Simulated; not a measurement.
System: NiF2, 6 atoms in the cell.

```
Ni F
1.0
     4.65000    0.00000    0.00000
     0.00000    4.65000    0.00000
     0.00000    0.00000    3.08400
Ni F
2 4
Cartesian
  0.0000 0.0000 0.0000
  2.3250 2.3250 1.5420
  1.4136 1.4136 0.0000
  3.2364 3.2364 0.0000
  3.7386 0.9114 1.5420
  0.9114 3.7386 1.5420
```

Theory: development build, PBE, plane waves, PAW datasets (generated soft set 1).

Cutoff 420 eV; k-mesh 4×4×6 Γ-centred; Fermi–Dirac smearing of 0.05 eV; starting moments Ni1 2, Ni2 -2 μB.

Question: How large is the gap on this mesh, is it direct, and where do the band edges lie (fractions of the reciprocal vectors of this cell)?

Answer: 1.38 eV, indirect from (0.000, 0.000, 0.000) to (-0.500, -0.500, 0.000); the smallest direct gap is 1.44 eV.

Question: List the levels near the gap for spin up at (0.000, 0.000, 0.000), (0.000, 0.000, 0.333), (0.000, 0.250, 0.167), (0.250, -0.500, 0.333), (0.250, -0.250, -0.500), (-0.500, -0.500, 0.000), in eV from the top of the valence band (v1 is the highest filled band, c1 the lowest empty one).

Answer: 
```json
{"k": "(0.000, 0.000, 0.000)", "v4": "-1.07", "v3": "-0.39", "v2": "-0.06", "v1": "0.00", "c1": "1.95", "c2": "2.01", "c3": "3.39"}
{"k": "(0.000, 0.000, 0.333)", "v4": "-1.09", "v3": "-0.31", "v2": "-0.23", "v1": "-0.21", "c1": "1.61", "c2": "1.69", "c3": "6.19"}
{"k": "(0.000, 0.250, 0.167)", "v4": "-1.00", "v3": "-0.37", "v2": "-0.24", "v1": "-0.12", "c1": "1.75", "c2": "1.91", "c3": "4.92"}
{"k": "(0.250, -0.500, 0.333)", "v4": "-0.98", "v3": "-0.35", "v2": "-0.30", "v1": "-0.24", "c1": "1.62", "c2": "1.86", "c3": "8.02"}
{"k": "(0.250, -0.250, -0.500)", "v4": "-0.96", "v3": "-0.41", "v2": "-0.29", "v1": "-0.21", "c1": "1.54", "c2": "2.00", "c3": "8.50"}
{"k": "(-0.500, -0.500, 0.000)", "v4": "-0.93", "v3": "-0.36", "v2": "-0.07", "v1": "-0.06", "c1": "1.38", "c2": "2.01", "c3": "7.25"}
```

Question: List the levels near the gap for spin down at (0.000, 0.000, 0.000), (0.000, 0.000, 0.333), (0.000, 0.250, 0.167), (0.250, -0.500, 0.333), (0.250, -0.250, -0.500), (-0.500, -0.500, 0.000), in eV from the top of the valence band (v1 is the highest filled band, c1 the lowest empty one).

Answer: 
```tsv
k	v4	v3	v2	v1	c1	c2	c3
(0.000, 0.000, 0.000)	-1.07	-0.39	-0.06	0.00	1.95	2.01	3.39
(0.000, 0.000, 0.333)	-1.09	-0.31	-0.23	-0.21	1.61	1.69	6.19
(0.000, 0.250, 0.167)	-1.00	-0.37	-0.24	-0.12	1.75	1.91	4.92
(0.250, -0.500, 0.333)	-0.98	-0.35	-0.30	-0.24	1.62	1.86	8.02
(0.250, -0.250, -0.500)	-0.84	-0.40	-0.38	-0.18	1.66	1.72	8.74
(-0.500, -0.500, 0.000)	-0.93	-0.36	-0.07	-0.06	1.38	2.01	7.25
```

A gap read on the mesh is an upper bound of this method's gap, since the mesh can miss a band edge. The k-mesh is modest, so these values aren't fully converged in k. One magnetic order was tried; another may lie lower. Semilocal functionals give gaps that mostly lie well below measured ones.
